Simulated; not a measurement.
## Polymorphs of BaHgI₄

The calculation used DFT PBE, scalar-relativistic, plane waves, PAW. All cells share a 420 eV cutoff and Γ-centred k meshes spaced at most about 0.3 Å⁻¹ (about 0.25 or finer for metals, 2π included). No spin polarisation.

Energies over the elements count from the elements' standard structures at the same level, with no fitted energy shifts. The references include crystalline Hg.

These are static total energies at zero pressure. Only the structures computed here compete, so a lower one can exist. Weakly bound directions are ill-defined at this level, which has no dispersion term (P1, P2/m, P-3m1, C2/m), and this can change margins and order among such cells. These runs have no spin–orbit coupling, which can matter for Hg and I. Kohn–Sham gaps at this level usually fall short of measured ones. The missing spin–orbit coupling can work the other way here. The reference form of I is held partly by dispersion forces, which this level lacks.

Invented guesses were relaxed alike, and ends that match in structure were merged. ΔE counts from the first row. Coordination counts I atoms around Ba and Hg (those within 1.25 times the shortest such distance or 1.15 times the sum of covalent radii; a plus sign parts nearer from farther groups).

```
#                                        reached from  type and space group  atoms  Å³/atom    coordination  ΔE (meV/atom)  gap on mesh (eV)
1  a relaxed cell, shaken at random and relaxed again            P1 (No. 1)      6     55.5      Ba 6, Hg 3              0              2.10
2                                 ZrTiSe4 type (P2/m)         P2/m (No. 10)      6     50.8      Ba 6, Hg 6             49              1.29
3                                 ZrTiS4 type (P-3m1)       P-3m1 (No. 164)      6     50.0      Ba 6, Hg 6             61              1.35
4                                         random cell         Fmmm (No. 69)      6     49.2      Ba 6, Hg 2             91              1.23
5                                         random cell         C2/m (No. 12)      6     52.4    Ba 4+4, Hg 4            119              0.97
6                                         random cell         P4mm (No. 99)      6     49.3  Ba 1+8, Hg 1+4            171              0.00
```

The lowest: Space group P1 (No. 1), triclinic, a = 5.048 Å, b = 7.603 Å, c = 8.953 Å, α = 90.3°, β = 101.7°, γ = 98.3°. Ba has 6 I at 3.34–3.58 Å; Hg has 2 I at 2.70–2.72 Å and 1 I at 2.96 Å; I on its first site has 2 Ba at 3.34–3.35 Å; I on its second site is surrounded by 1 Hg at 2.70 Å and 1 Ba at 3.57 Å; I on its third site is surrounded by 1 Hg at 2.72 Å and 1 Ba at 3.58 Å; 1 more site not described. Its energy over the elements is −1.026 eV/atom. A negative formation energy is needed for stability but isn't enough: competing phases decide. An observed structure of this formula, if there is one, may be missing.

```
Ba Hg I
1.0
     5.04839    0.00000    0.00000
    -1.09215    7.52433    0.00000
    -1.82161   -0.30897    8.76035
Ba Hg I
1 1 4
Direct
  0.52508 0.03342 0.50894
  0.95293 0.94966 0.05811
  0.12270 0.29613 0.62660
  0.59194 0.75621 0.83123
  0.39852 0.20590 0.13441
  0.90882 0.75868 0.34073
```

The second: Space group P2/m (No. 10), monoclinic, a = 7.787 Å, b = 4.724 Å, c = 8.281 Å, β = 90.9°. Ba is surrounded by 6 I at 3.44–3.46 Å; Hg has 6 I at 3.09–3.15 Å; around I on its first site lie 1 Hg at 3.09 Å and 2 Ba at 3.44 Å; I on its second site is surrounded by 2 Hg at 3.15 Å and 1 Ba at 3.46 Å. Counting I atoms around Ba and Hg, the first has Ba 6, Hg 3 and the second has Ba 6, Hg 6. Cells relaxed within their symmetry can be saddle points. Some structure types and database cells were kept out of the candidates from the start, so a known form may be missing.
